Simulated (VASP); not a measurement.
BeBr2:

```xyz
3
Lattice="1.7428 1.0062 6.1129 -1.7428 1.0062 6.1129 0.0000 -2.0124 6.1129" Properties=species:S:1:pos:R:3 pbc="T T T"
Be    0.0000    0.0000    0.0000
Br    0.0000    0.0000    4.7466
Br    0.0000    0.0000   13.5920
```

The cell was built by a generator and needn't be a form met in nature.

Base run:

```yaml
Program: VASP 6.6.1
Functional: r2SCAN
Potentials_or_basis: VASP PAW PBE potentials, release 64 (Be, Br)
Cutoff: 520 eV
k_mesh: 6 × 6 × 6
Occupations: gaussian, width 0.01 eV
Spin: no spin polarisation
```

Its results: band gap on the k mesh 4.52 eV, indirect (least direct gap 4.93 eV); pressure 0.8 GPa; largest force 0.040 eV/Å.

Problem. The run is repeated on the same cell with these changes: functional from r2SCAN to PBE; further incar settings from ALGO = Normal; EDIFF = 1e-06; NBANDS = 15 to ALGO = Fast; EDIFF = 1e-06; NBANDS = 15. What comes out?

Solution. Band gap on the k mesh 3.97 eV, indirect (least direct gap 4.37 eV); pressure 1.3 GPa; largest force 0.052 eV/Å.

Caveats: the PAW data sets were made with another functional, which shifts forces and pressure a little (some runs).

A k mesh can miss the band edges.

Wall-clock times with 3 atoms in the input: PBE single point, 45 s; r2SCAN single point, 3.4 min. They ran on one MPI rank of AMD EPYC 9R45 (Zen 5). Launch command: `mpirun -np 1 vasp_std > vasp.out`. This isn't a like-for-like benchmark. The hosts were shared with other jobs, which can slow a run.
